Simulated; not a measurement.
**A plane-wave run on CuS**

The input, for the program (plane waves, PAW):

```yaml
crystal:
  lattice:
    - [1.79745736, 3.11328399, 0.0]
    - [-1.79745736, 3.11328399, 0.0]
    - [0.0, 0.0, 5.8429491]
  atoms:
    - { symbol: S, position: [0.3333, 0.3334, 0.25] }
    - { symbol: S, position: [0.6666, 0.6667, 0.75] }
    - { symbol: Cu, position: [0.0, 0.0, 0.0] }
    - { symbol: Cu, position: [0.0, 0.0, 0.5] }
  symmetry: { tolerance: 0.0003 }
kpoints:
  mp_grid: { grid: [11, 11, 6], shift: [0, 0, 0] }
  band_path:
    path:
      - [0.0, 0.0, 0.0]
      - [0.49999993, -2.8e-07, 0.0]
      - [0.66666639, 0.33333291, 0.0]
      - [0.0, 0.0, 0.0]
      - [0.0, 0.0, 0.5]
      - [0.49999993, -2.8e-07, 0.5]
      - [0.66666639, 0.33333291, 0.5]
      - [0.0, 0.0, 0.5]
      - [0.49999993, -2.8e-07, 0.5]
      - [0.49999993, -2.8e-07, 0.0]
      - [0.66666639, 0.33333291, 0.5]
    npoints: 14
magnetization:
  spin_polarized: false
scf:
  occupations: { method: fermi_dirac }
  lower_state_search: "off"
  max_iter: 200
hamiltonian:
  pseudopotentials: { kind: paw }
  xc: lda
basis:
  ecutwfc: 420
  fft_grid_basis: typed
output:
  forces: true
  stress: true
  eigenvalues: true
  bader: true
  populations: true
  elf: true
  write_potential: true
  volumetric_format: npy
  dos:
    e_range: [-12, 8]
    de: 0.05
    projected: { site_lists: { Cu: [Cu], S: [S] } }
  write_density: true
checkpoint:
  read: saved_state
```

Command:

```sh
dft run input.yaml --threads 1 --pin off --max-ram 2560MiB --backend cpu --events-out ev --progress --plain --runs-dir out
```

The run starts from an earlier solution of this cell. 

Excerpt of what it printed:

```
SCF iter   1: F=—  Δρ=2.00e-3  dr2=2.01e-3
SCF iter   2: F=—  Δρ=8.65e-4  dr2=4.56e-4
SCF iter   3: F=—  Δρ=4.21e-4  dr2=1.16e-4
SCF iter   4: F=—  Δρ=1.46e-4  dr2=1.26e-5
SCF iter   5: F=—  Δρ=1.98e-5  dr2=3.67e-7
SCF iter   6: F=-14850.3542 eV  Δρ=9.48e-6  dr2=5.58e-8
Free energy (F): -14850.3542 eV
Harris-Foulkes:  -14850.3542 eV  (|F-HF|=1.33e-8)
Internal energy: -14850.2437 eV  (E = F + TS)
E sigma→0 (E₀):  -14850.2990 eV
Entropy (-TS):   -0.1106 eV (-27.645 meV/atom)
Fermi energy:    9.1845 eV
--- Per-component energies (eV) ---
  E_band       = -949.7970
  E_kinetic    = 805.9430
  E_local      = -10753.7347  (includes V_loc(G=0)·N_el)
  E_nonlocal   = 857.5286
  E_hartree    = 4734.5812
  E_xc         = -365.3298
  E_vxc        = -399.5716  (∫ρ·V_xc dr)
  E_paw        = -4331.6251  (= ΣΔE_a)
  E_vpaw       = -929.1182  (= ΣTr[D̂ρ^β])
  E_aug_tail   = 0.0004  (compensation charges beyond the density's cutoff)
  E_ewald      = -5798.8131
  E_core_change = 1.2057  (= ΣΔE_core)
  E_smearing   = -0.1106  (= −TS)
--- Stress (GPa, compression-positive) ---
      -13.3214       0.0000       0.0000
        0.0000     -13.3214       0.0000
        0.0000       0.0000     -18.5323
  P = ⅓ Tr σ = -15.0584 GPa (-150.584 kbar)
--- Bader charges: 4 sites ---
  site symbol  charge [e]  shift [e]
     0      S     -0.5787     0.0037
     1      S     -0.5786     0.0037
     2     Cu      0.5787     0.0037
     3     Cu      0.5787     0.0037
```

Origin: a known structure type with other elements, at an estimated volume, so it need not be a known compound. Caveats: many states at the Fermi level without spin polarisation, so a magnetic state may lie lower; atoms or cell far from equilibrium.

Task: What did the run cost?

Result: Cost: 28 s on 1 thread of Arm Neoverse V2, with other jobs on the host, peak memory 0.42 GiB (start from a saved density).
